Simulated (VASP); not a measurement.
# H₂O₂: polarisability of a molecule

H₂O₂, molecule in box, 4 atoms in the cell. PBE; PAW potentials O, H (PBE set).

Vacuum between images (Å): 13; Field step (eV/Å): 0.05; Starting geometry: molecule relaxed first with the same functional.

## Input

INCAR.step1:
```
SYSTEM = HO
ALGO = Normal
DIPOL = 0.5 0.5 0.5
EDIFF = 1E-8
EFIELD = -0.05
ENCUT = 600
GGA = PE
IDIPOL = 1
ISMEAR = 0
ISYM = 0
LASPH = .TRUE.
LCHARG = .FALSE.
LDIPOL = .TRUE.
LREAL = .FALSE.
LWAVE = .FALSE.
NELM = 120
PREC = Accurate
SIGMA = 0.01
```

INCAR.step2, as INCAR.step1 but for:
```
- EFIELD = -0.05
+ EFIELD = 0.05
```

INCAR.step3, as INCAR.step2 but for:
```
- EFIELD = 0.05
- IDIPOL = 1
+ EFIELD = -0.05
+ IDIPOL = 2
```

INCAR.step4, as INCAR.step3 but for:
```
- EFIELD = -0.05
+ EFIELD = 0.05
```

INCAR.step5, as INCAR.step4 but for:
```
- EFIELD = 0.05
- IDIPOL = 2
+ EFIELD = -0.05
+ IDIPOL = 3
```

INCAR.step6, as INCAR.step5 but for:
```
- EFIELD = -0.05
+ EFIELD = 0.05
```

KPOINTS:
```
Automatic mesh
0
Gamma
  1 1 1
  0 0 0
```

POSCAR:
```
HO
1.0
   15.1100000000      0.0000000000      0.0000000000
    0.0000000000     15.1100000000      0.0000000000
    0.0000000000      0.0000000000     15.1100000000
O H
2 2
Direct
    0.4748869638      0.4653209505      0.5099631118
    0.5115115851      0.5546433416      0.5222464961
    0.5208024522      0.4302783617      0.5392470413
    0.5251130362      0.5697216383      0.4607529587
```

Commands (each step's output is kept before the next begins):
```
cat potpaw_PBE.64/O/POTCAR potpaw_PBE.64/H/POTCAR > POTCAR
cp INCAR.step1 INCAR
mpirun -np 4 vasp_gam > vasp.out
rm WAVECAR CHG
cp INCAR.step2 INCAR
mpirun -np 4 vasp_gam > vasp.out
rm WAVECAR CHG
cp INCAR.step3 INCAR
mpirun -np 4 vasp_gam > vasp.out
rm WAVECAR CHG
cp INCAR.step4 INCAR
mpirun -np 4 vasp_gam > vasp.out
rm WAVECAR CHG
cp INCAR.step5 INCAR
mpirun -np 4 vasp_gam > vasp.out
rm WAVECAR CHG
cp INCAR.step6 INCAR
mpirun -np 4 vasp_gam > vasp.out
```

## Result

- Mean polarisability (Å³): 2.43
- Along x, y and z of the box (Å³): 2.18, 2.96, 2.17

VASP 6.6.1 took 532 s on 4 cores (Intel Xeon Platinum 8488C (Sapphire Rapids)), a shared host.
